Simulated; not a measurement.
## An In vacancy in spinel CdIn2S4, 55 atoms, charge −3

Theory: DFT, PBEsol, PAW, plane waves.

Command:

```sh
dft run in.yaml --threads 8 --pin off --max-ram 118750MiB --runs-dir r --events-out ev --progress --plain --backend cuda --devices 0, --max-vram 170GiB
```

The input less its lattice and atoms:

```yaml
crystal:
  symmetry: { detect: false }
kpoints:
  mp_grid: { grid: [1, 1, 1], shift: [0.25, 0.25, 0.25] }
hamiltonian:
  xc: pbesol
total_charge: -3
scf:
  occupations: { method: fermi_dirac, width: 0.01 }
relax:
  f_tol: 0.03
  max_steps: 80
  escape_saddle: false
  adjacent_minimum: "off"
output:
  forces: true
  eigenvalues: true
  populations: true
  charged_corrections: { epsilon: 17 }
```

Start:

```
Cd In S
1.0
    10.84949    0.00000    0.00000
     0.00000   10.84949    0.00000
     0.00000    0.00000   10.84949
Cd In S
8 15 32
Direct
  0.87533 0.37541 0.37487
  0.37354 0.87558 0.37306
  0.37362 0.37567 0.87792
  0.12455 0.12545 0.12308
  0.87493 0.87780 0.87585
  0.62468 0.62792 0.12650
  0.62600 0.12095 0.62563
  0.12217 0.62171 0.62542
  0.50042 0.00049 0.00043
  0.74851 0.25099 0.00326
  0.74901 0.99903 0.25042
  0.99795 0.49486 0.99887
  0.24546 0.74843 0.00106
  0.99953 0.99976 0.50063
  0.24943 0.24859 0.50215
  0.24990 0.49855 0.24973
  0.49869 0.24673 0.25154
  0.74963 0.75229 0.50196
  0.24776 0.00142 0.74957
  0.74872 0.50121 0.74867
  0.99591 0.75248 0.24926
  0.00103 0.24887 0.75235
  0.50168 0.75049 0.75057
  0.50635 0.00890 0.24133
  0.73803 0.24351 0.23823
  0.51258 0.24247 0.00719
  0.74343 0.01157 0.00916
  0.00910 0.50926 0.24093
  0.24136 0.74102 0.23952
  0.00838 0.74380 0.00793
  0.24052 0.50996 0.01195
  0.00789 0.01066 0.74118
  0.23884 0.24177 0.73759
  0.00960 0.24209 0.51075
  0.24362 0.00985 0.51125
  0.25625 0.26300 0.25904
  0.49142 0.49189 0.25965
  0.48992 0.25964 0.49087
  0.25871 0.49187 0.49238
  0.50673 0.50710 0.74121
  0.73683 0.74004 0.73816
  0.51034 0.73860 0.51017
  0.73925 0.50661 0.51093
  0.76056 0.75353 0.25707
  0.99341 0.99193 0.25928
  0.98986 0.75921 0.49306
  0.75945 0.99497 0.49170
  0.75959 0.26221 0.76049
  0.99267 0.48788 0.76064
  0.99148 0.25653 0.99120
  0.76148 0.49343 0.99160
  0.25962 0.75967 0.75936
  0.49106 0.99334 0.75716
  0.49224 0.75547 0.98936
  0.25816 0.98858 0.99167
```

Steps:

```tsv
step	energy less the first (eV)	largest force component (eV/Å)
start	0.000	1.090
1	-0.972	0.306
2	-1.103	0.124
3	-1.126	0.022
```

A structure on the way, about -0.97 eV from the start:

```xyz
55
Lattice="10.8495 0.0000 0.0000 0.0000 10.8495 0.0000 0.0000 0.0000 10.8495" Properties=species:S:1:pos:R:3 pbc="T T T"
Cd    9.5365    4.1269    4.1179
Cd    4.0988    9.5227    4.0856
Cd    4.1149    4.1325    9.5446
Cd    1.3590    1.3614    1.3588
Cd    9.4890    9.4913    9.5081
Cd    6.7264    6.7850    1.3418
Cd    6.7349    1.2846    6.7421
Cd    1.3132    6.7258    6.7233
In    5.4190   10.8411   10.8397
In    8.0950    2.7369    0.0156
In    8.1223    0.0081    2.7210
In   10.8340    5.4083    0.0116
In    2.7066    8.1316   10.8435
In    0.0032    0.0060    5.4271
In    2.8254    2.8242    5.4730
In    2.8241    5.4307    2.8192
In    5.4484    2.8241    2.8508
In    8.0088    8.0253    5.4348
In    2.7210   10.8394    8.1230
In    8.0168    5.3734    8.0244
In   10.8288    8.1263    2.7074
In   10.8398    2.7268    8.1284
In    5.4045    8.0261    8.0270
S     5.5212    0.1635    2.5805
S     8.1089    2.6127    2.6188
S     5.4933    2.5702    0.1674
S     8.0450    0.1003    0.1130
S     0.1609    5.5292    2.5897
S     2.5937    8.1050    2.6058
S     0.1032    8.0448    0.0954
S     2.5733    5.5248    0.1617
S     0.0923    0.0997    8.0555
S     2.6123    2.6078    8.1242
S     0.1626    2.5803    5.5097
S     2.5861    0.1563    5.5140
S     2.7983    2.7916    2.8032
S     5.3514    5.3455    2.7893
S     5.3605    2.7982    5.3687
S     2.8062    5.3566    5.3434
S     5.4918    5.4989    8.0490
S     8.0563    8.0409    8.0775
S     5.4819    8.0583    5.4740
S     8.0537    5.5077    5.4952
S     8.2300    8.2641    2.7575
S    10.7375   10.7418    2.8094
S    10.6682    8.2757    5.3273
S     8.2605   10.6985    5.3114
S     8.2332    2.7231    8.2516
S    10.7041    5.3446    8.2766
S    10.7406    2.7868   10.7551
S     8.2598    5.3498   10.6982
S     2.7408    8.2425    8.2350
S     5.3281   10.6942    8.2742
S     5.3302    8.2824   10.6797
S     2.8064   10.7611   10.7411
```

End:

```
Cd In S
1.0
    10.84949    0.00000    0.00000
     0.00000   10.84949    0.00000
     0.00000    0.00000   10.84949
Cd In S
8 15 32
Cartesian
  9.5486 4.1414 4.1444
  4.1359 9.5537 4.1430
  4.1373 4.1426 9.5571
  1.4024 1.4083 1.4073
  9.4399 9.4455 9.4452
  6.7059 6.7113 1.3008
  6.7035 1.2965 6.7104
  1.2915 6.7089 6.7123
  5.4201 10.8487 0.0028
  8.1214 2.7222 0.0028
  8.1241 0.0012 2.7230
  10.8440 5.4247 0.0031
  2.7150 8.1283 0.0032
  10.8472 0.0013 5.4253
  2.8228 2.8308 5.5018
  2.8219 5.4962 2.8299
  5.4918 2.8272 2.8315
  8.0192 8.0259 5.3585
  2.7169 0.0009 8.1312
  8.0178 5.3525 8.0243
  10.8448 8.1291 2.7240
  10.8449 2.7214 8.1317
  5.3483 8.0236 8.0247
  5.5309 0.1499 2.6034
  8.1136 2.6252 2.6264
  5.5288 2.6004 0.1526
  8.0473 0.0963 0.0977
  0.1442 5.5361 2.6037
  2.6188 8.1185 2.6270
  0.0895 8.0520 0.0981
  2.5946 5.5350 0.1518
  0.0911 0.0959 8.0532
  2.6194 2.6249 8.1225
  0.1451 2.6016 5.5380
  2.5975 0.1506 5.5381
  2.8386 2.8434 2.8475
  5.3592 5.3652 2.8387
  5.3614 2.8425 5.3692
  2.8355 5.3681 5.3682
  5.4796 5.4857 8.0136
  8.0018 8.0067 8.0109
  5.4817 8.0135 5.4869
  8.0076 5.4871 5.4871
  8.2216 8.2273 2.7352
  10.7501 10.7554 2.7994
  10.6961 8.2504 5.3176
  8.2462 10.7029 5.3165
  8.2208 2.7315 8.2287
  10.6961 5.3147 8.2518
  10.7480 2.7976 10.7571
  8.2438 5.3151 10.7030
  2.7267 8.2266 8.2288
  5.3104 10.7009 8.2515
  5.3086 8.2488 10.7037
  2.7928 10.7542 10.7569
```

The run converged.

Time: 3.8 s of wall time on one NVIDIA GB200 with 8 processor threads, on a host shared with other runs; peak host memory 2 GiB.

Question: How much energy did the relaxation gain, and which atom moved most?

Answer: 1.13 eV in 3 steps, from a start with small random displacements; atom 17 (In) moved 0.20 Å, the median atom 0.07 Å (drift of the whole cell removed).
